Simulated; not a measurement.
AlN, before and after

The guess for AlN was made by a generator: species swapped into a database cell of ZnO (F-43m, No. 216), with Al on the Zn sites and N on the O sites. Its size is a rough estimate.

start:

Space group F-43m (No. 216). a = 4.767 Å, b = 4.767 Å, c = 4.767 Å, α = 90.00°, β = 90.00°, γ = 90.00°
```json
{"atom": "Al", "site": "4a", "symmetry": "-43m", "x": "0.0000", "y": "0.0000", "z": "0.0000"}
{"atom": "N", "site": "4d", "symmetry": "-43m", "x": "0.2500", "y": "0.2500", "z": "0.7500"}
```

All numbers below come from DFT PBE, scalar-relativistic, plane waves, PAW. Cutoff 420 eV, Gaussian smearing, Γ-centred meshes. Cell and atoms relax first on a coarse mesh, the cell is then made exact in the group found at 0.06 to 0.08 Å, and last on a converged mesh; the steps can't lower the symmetry of their start. No spin polarisation.

end:

Space group F-43m (No. 216). a = 4.403 Å, b = 4.403 Å, c = 4.403 Å, α = 90.00°, β = 90.00°, γ = 90.00°
| atom | site | symmetry | x | y | z |
| --- | --- | --- | --- | --- | --- |
| Al | 4a | -43m | 0.0000 | 0.0000 | 0.0000 |
| N | 4d | -43m | 0.2500 | 0.2500 | 0.7500 |

The symmetry stays F-43m (No. 216). The end has the zinc blende type. The volume per atom shrinks by 21.2 %, from 13.5 to 10.7 Å³. The shortest distance goes from 2.06 Å (Al–N) to 1.91 Å (Al–N).

```yaml
Volume_per_atom: 10.67 Å³
Density: 3.19 g/cm³
Energy_over_the_elements: −1.347 eV/atom
Gap_on_the_10×10×10_mesh_of_the_2-atom_cell: 3.31 eV
```

Formation energies are uncorrected and refer to the elements' standard structures at the same level (N₂ as a molecule). A negative formation energy is needed for stability but isn't enough: competing phases decide.

The last run used Gaussian smearing of 0.02 eV. A later test with randomly moved atoms came back to the same energy, though modes that don't fit the test's cell weren't probed.

Time and hardware: of two of the runs behind this (PBE cell relaxation; inputs of 2 atoms), the shorter took 3 s of wall time and the longer 5 s, on one thread of Arm Neoverse V1. Launch command: `dft run input.yaml --threads 1 --pin off --max-ram 2560MiB --backend cpu --events-out ev --progress --plain --runs-dir out`. The hosts were shared with other jobs. The program was a development build.
